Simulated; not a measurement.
An ordered 4-atom cell of Li2ICl on the rocksalt lattice (R-3m), relaxed with r2SCAN in a plane-wave code. Space group R-3m (No. 166), trigonal; conventional cell a = 3.982 Å, c = 19.273 Å, 22.06 Å³ an atom. Cl is surrounded by 6 Li at 2.70 Å; I is surrounded by 6 Li at 2.92 Å; Li is surrounded by 3 Cl at 2.70 Å and 3 I at 2.92 Å.

The axes x, y and z are those of this cell:
```
Cl I Li
1.0
     1.99113    1.14958    6.42422
    -1.99113    1.14958    6.42422
     0.00000   -2.29916    6.42422
Cl I Li
1 1 2
Direct
  0.00000 0.00000 0.00000
  0.50000 0.50000 0.50000
  0.26024 0.26024 0.26024
  0.73976 0.73976 0.73976
```

Unstrained: The PBE gap is direct at Γ: 3.404 eV. With r2SCAN the gap is 4.064 eV and direct, at Γ. The HSE06 gap is direct at Γ: 4.395 eV. Meshes: PBE 8×8×8, r2SCAN 8×8×8, HSE06 6×6×6. Strains are changes of length per length. After each strain the atoms were relaxed again with r2SCAN within the symmetry that the strain leaves, so tilts or polar shifts that break it weren't tested; points keep the names that they have in the unstrained zone. All values are calculated for a non-magnetic cell, which may be hypothetical.

(1) Estimate what uniaxial -5.08 % along x, other directions held does to the gap.

## Answers

(1) PBE: the gap goes from 3.404 to 3.149 eV (-0.255 eV). r2SCAN: the gap goes from 4.064 to 3.797 eV (-0.267 eV). HSE06: the gap goes from 4.395 to 4.127 eV (-0.268 eV). The r2SCAN energy rises by 10.0 meV an atom.

Spin-orbit coupling is left out, which matters wherever the heavy atoms make up the band edges.

Wall-clock times with 4 atoms in the input: PBE single point, 8.3 s on 4 threads; PBE band structure, 15 s on 2 threads; r2SCAN single point (2 runs), 19 to 24 s each on 2 to 4 threads; PBE relaxation, 63 s on 2 threads; r2SCAN relaxation, 74 s on 2 threads; HSE06 single point (2 runs), 5.4 to 11 min each on 2 to 4 threads. They ran on Arm Neoverse N1 (where recorded). The times give a sense of scale, and aren't a controlled comparison. Some hosts were shared with other jobs. The program was a development build.
